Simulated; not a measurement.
What a trial cell of ZrSi₃ relaxes into

Theory: DFT PBE, scalar-relativistic, plane waves, PAW. Cutoff 420 eV, Γ-centred k mesh, Gaussian smearing, no spin polarisation in the final step.

ZrSi₃ was placed on the Cu3Au (L1_2) structure type (Pm-3m, No. 221), with Zr in place of Au, Si in place of Cu, at a guessed volume.

```
CELL_PARAMETERS angstrom
3.90475 0.00000 0.00000
0.00000 3.90475 0.00000
0.00000 0.00000 3.90475
ATOMIC_POSITIONS crystal
Zr 0.00000 0.00000 0.00000
Si 0.00000 0.50000 0.50000
Si 0.50000 0.00000 0.50000
Si 0.50000 0.50000 0.00000
```

Steps on the 4×4×4 mesh (4 atoms). 4 of 4 steps are shown, and the free energy counts from the last. Trial steps that were taken back and renewals of the plane-wave basis can be among the rows.

```
step  ΔF (meV/atom) V (Å³/atom) P (GPa)
   1           17.5        14.88     7.16
   2            2.0        15.98    -1.96
   3            0.3        15.73    -0.18
   4            0.0        15.73    -0.16
```

A final relaxation ran on a 12×12×12 mesh. The relaxed crystal, Pm-3m (No. 221):

```
Zr Si
1.0
     3.98979    0.00000    0.00000
     0.00000    3.98979    0.00000
     0.00000    0.00000    3.98979
Zr Si
1 3
Direct
  0.00000 0.00000 0.00000
  0.00000 0.50000 0.50000
  0.50000 0.00000 0.50000
  0.50000 0.50000 0.00000
```

```yaml
Volume_per_atom: 15.88 Å³
Density: 4.59 g/cm³
Energy_over_the_elements: -0.14 eV/atom
Gap_on_the_12×12×12_mesh: 0 eV (a metal)
```

Formation energies are uncorrected and refer to the elements' standard structures at the same level.

The final run used a 12×12×12 mesh on its 4-atom cell and 0.10 eV smearing. For metals, differences of a few meV/atom aren't resolved.

A later test with randomly moved atoms lowered the energy by 23 meV/atom on a coarse mesh, so it isn't stable against such moves and is likely a saddle point held by symmetry.

Cost: 6 runs of about 9 core-minutes in all, on Intel Xeon 6975P-C (Granite Rapids) (shared hosts).